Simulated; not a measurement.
Stability test of a OsSe cell

Method: DFT PBE, scalar-relativistic, plane waves, PAW. Cutoff 420 eV; k points 18×18×18 on the computed 2-atom cell (Γ-centred); Gaussian smearing, width 0.10 eV; no spin polarisation.

The cell below (2 atoms, Fm-3m (No. 225)) is relaxed within its symmetry. It is a trial structure, and others of OsSe can lie lower.

```
CELL_PARAMETERS angstrom
0.00000 2.58317 2.58317
2.58317 0.00000 2.58317
2.58317 2.58317 0.00000
ATOMIC_POSITIONS crystal
Os 0.00000 0.00000 0.00000
Se 0.50000 0.50000 0.50000
```

For the test a repeat of it with 8 atoms was strained at random by about 1.5 %, the atoms were moved at random (σ = 0.15 Å), and all was relaxed without symmetry on a coarse k mesh with 0.1 eV smearing.

The k mesh leaves about 4 meV/atom of noise in metals. Spin–orbit coupling is left out.

(1) What happens?

Results:

(1) It doesn't return. The energy falls by 724 meV/atom on that mesh, the volume changes by -2.3 %, and the end has space group P2_1/m (No. 11) at a loose tolerance.

Cost: 3 runs of about 23 core-minutes in all, on Intel Xeon Platinum 8375C (Ice Lake) (shared hosts).